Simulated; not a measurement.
The calculation used an electronic-structure code, DFT PBE, scalar-relativistic, plane waves, PAW. Settings: cutoff 420 eV, Γ-centred meshes spaced at most about 0.3 Å⁻¹, and about 0.25 Å⁻¹ or finer for metals (2π included), Gaussian smearing. No spin polarisation.

These are static total energies at zero pressure.

Two forms of Sc2SnSe5 were relaxed alike.

A. Space group P-3m1 (No. 164), trigonal, a = 3.877 Å, c = 17.456 Å. Around Sc lie 3 Se at 2.61 Å and 3 Se at 2.86 Å; Sn has 6 Se at 2.75 Å; Se on a site of symmetry 3m is surrounded by 3 Sn at 2.75 Å; Se on a second site of symmetry 3m has 3 Sc at 2.61 Å; Se on a site of symmetry -3m is surrounded by 6 Sc at 2.86 Å.

B. Space group C2/m (No. 12), monoclinic, a = 12.243 Å, b = 5.590 Å, c = 8.611 Å, β = 133.3°. Around Sc lie 2 Se at 2.59–2.61 Å and 4 Se at 2.77–2.81 Å; around Sn lie 6 Se at 2.66–2.80 Å; around Se on a site of symmetry m lie 1 Sn at 2.66 Å and 3 Sc at 2.80–2.81 Å; Se on a second site of symmetry m is surrounded by 2 Sc at 2.59–2.61 Å and 1 Sn at 2.76 Å; Se on a site of symmetry 2/m is surrounded by 2 Sc at 2.77 Å and 2 Sn at 2.80 Å.

Task: Which would you expect to be lower, and how large is the difference?

Result: A is lower, by 123 meV/atom. A has space group P-3m1 (No. 164), 28.4 Å³/atom and a gap of 0.79 eV on its mesh; B has space group C2/m (No. 12), 26.8 Å³/atom and no gap. Counting Se atoms around Sc and Sn (those within 1.25 times the shortest such distance or 1.15 times the sum of covalent radii, 1.27 where that leaves under three; a plus sign parts nearer from farther groups), A has Sc 3+3, Sn 6 and B has Sc 6, Sn 6. Both come from invented guesses.

No dispersion correction is applied, so the spacing and binding between layers, chains or molecules are poorly described (P-3m1), and this can change margins and order among such cells. Kohn–Sham gaps at this level usually fall short of measured ones. The zero gap of C2/m may come from the functional, which often closes small gaps. Cells relaxed within their symmetry can be saddle points.
